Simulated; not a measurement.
AlGaO3 on the sites of the corundum structure (relaxed group R3c) was relaxed with 3 functionals, cell and atoms free, the symmetry of the start kept (meshes: PBE 6×6×6, r2SCAN 6×6×6, PBEsol 6×6×6). (Calculated; spin-unpolarised; the phase may be known or hypothetical.)

The r2SCAN result:
```cif
data_structure
_symmetry_space_group_name_H-M 'R3c:H'
_symmetry_Int_Tables_number 161
_cell_length_a 4.8730
_cell_length_b 4.8730
_cell_length_c 13.1859
_cell_angle_alpha 90.000
_cell_angle_beta 90.000
_cell_angle_gamma 120.000
_cell_volume 271.16
loop_
_atom_site_label
_atom_site_type_symbol
_atom_site_symmetry_multiplicity
_atom_site_Wyckoff_symbol
_atom_site_fract_x
_atom_site_fract_y
_atom_site_fract_z
_atom_site_occupancy
Al1 Al 6 a 0.66667 0.33333 0.18389 1
Ga1 Ga 6 a 0.33333 0.66667 0.30862 1
O1 O 18 b 0.64877 0.01997 0.08583 1
```

Space group R3c (No. 161), trigonal; conventional cell a = 4.873 Å, c = 13.186 Å, 9.04 Å³ an atom. Al is surrounded by 6 O at 1.87–1.97 Å; Ga is surrounded by 6 O at 1.91–2.08 Å; O is surrounded by 2 Al at 1.87–1.97 Å and 2 Ga at 1.91–2.08 Å.

**Question.** Order the functionals by the relaxed volume, smallest first.
A. PBEsol
B. r2SCAN
C. PBE

**Answer.** B (9.04 Å³/atom), A (9.10 Å³/atom), C (9.37 Å³/atom).

**Question.** How does the cell change with PBE?

**Answer.** a = 4.933 Å, c = 13.336 Å; the volume differs by +3.7 % from r2SCAN's. Al is surrounded by 6 O at 1.89–1.99 Å; Ga is surrounded by 6 O at 1.93–2.11 Å; O is surrounded by 2 Al at 1.89–1.99 Å and 2 Ga at 1.93–2.11 Å.

**Question.** What lattice does PBEsol give?

**Answer.** a = 4.888 Å, c = 13.200 Å; the volume differs by +0.7 % from r2SCAN's. Around Al lie 6 O at 1.88–1.97 Å; around Ga lie 6 O at 1.92–2.09 Å; around O lie 2 Al at 1.88–1.97 Å and 2 Ga at 1.92–2.09 Å.

**Question.** Held at the r2SCAN cell, what mean stress does PBE find, and does its sign point to its own minimum?

**Answer.** Yes. PBE +8.55 GPa, and its relaxed volume is +3.7 % from r2SCAN's. Compression counts positive, so a positive stress asks for a larger cell.

Wall-clock times with 10 atoms in the input: PBE band structure, 11 s; PBEsol relaxation, 37 s; PBE relaxation, 58 s; r2SCAN relaxation, 69 s. They ran on 2 threads of AMD EPYC 7R13 (Zen 3). Launch command: `dft run input.yaml --threads 2 --pin off --max-ram 29491MiB --backend cpu --events-out ev --progress --plain --runs-dir out`. This isn't a like-for-like benchmark. The hosts were shared, so the times are rough. The program was a development build.
